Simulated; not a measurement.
# ZnSe₄ polymorphs, one row open

Theory: DFT PBE, scalar-relativistic, plane waves, PAW. All cells share a 420 eV cutoff and Γ-centred k meshes spaced about 0.3 Å⁻¹ or finer (0.25 for metals, 2π included). No spin polarisation.

These are static total energies at zero pressure. Rows are sorted by volume; energies count from the lowest form computed. Coordination counts Se atoms around Zn (those within 1.25 times the shortest such distance or 1.15 times the sum of covalent radii).

```csv
row,form,source,atoms,coordination,V (Å³/atom),gap on mesh (eV),ΔE (meV/atom)
1,R-3m,invented,5,Zn 6,21.4,0,81
2,C2,invented,5,Zn 4,26.0,0.77,0
3,I4/m,invented,5,Zn 4,27.2,0,136
4,Cmmm,invented,5,Zn 4,28.0,0,172
5,P2_1/m,invented,10,Zn 4,29.2,0,15
6,P6_3/mmc,invented,10,Zn 3,37.2,0,?
```

The cell of row 6:

```yaml
crystal:
  lattice:
    - [9.33012, 0.00000, 0.00000]
    - [-4.66506, 8.08013, 0.00000]
    - [0.00000, 0.00000, 4.92991]
  atoms:
    - { symbol: Zn, position: [0.33333, 0.66667, 0.75000] }
    - { symbol: Zn, position: [0.66667, 0.33333, 0.25000] }
    - { symbol: Se, position: [0.48259, 0.51741, 0.75000] }
    - { symbol: Se, position: [0.48259, 0.96517, 0.75000] }
    - { symbol: Se, position: [0.03483, 0.51741, 0.75000] }
    - { symbol: Se, position: [0.51741, 0.48259, 0.25000] }
    - { symbol: Se, position: [0.51741, 0.03483, 0.25000] }
    - { symbol: Se, position: [0.96517, 0.48259, 0.25000] }
    - { symbol: Se, position: [0.00000, 0.00000, 0.75000] }
    - { symbol: Se, position: [0.00000, 0.00000, 0.25000] }
```

Task: How far above the lowest form does the open row lie?

Result: 259 meV/atom, which puts it above row 4, the highest in the table. Counting Se atoms around Zn, row 6 has Zn 3 and the lowest form (row 2) has Zn 4. Row 6 holds Se–Se chains (shortest 2.46 Å); the lowest form (row 2) holds Se–Se units of three or more atoms (shortest 2.30 Å).

An observed structure of this formula, if there is one, may be missing.

No dispersion correction is applied, so the spacing and binding between layers, chains or molecules are poorly described (P2_1/m, Cmmm), and this can change margins and order among such cells. Kohn–Sham gaps at this level usually fall short of measured ones. The zero gap of R-3m may come from the functional, which often closes small gaps, or the cell may be a true semimetal. Cells relaxed within their symmetry can be saddle points. Some types were kept out of the candidates beforehand, so the set may lack a known form.

Cost: 13 of the runs behind this (1 unconverged or failed) lasted 47 s to 20 min of wall time each (median 3.4 min), on 1 to 3 threads of Intel Xeon at 2.7 GHz. For example: PBE cell relaxation (11 runs, 5 to 10 atoms), 47 s to 20 min each on one thread; PBE phonon run, 17 min on 3 threads. Launch command of the longest: `dft run input.yaml --threads 1 --pin off --max-ram 2560MiB --backend cpu --events-out ev --progress --plain --runs-dir out`. The times give a sense of scale, and aren't a controlled comparison. The hosts were shared, and the program was a development build.
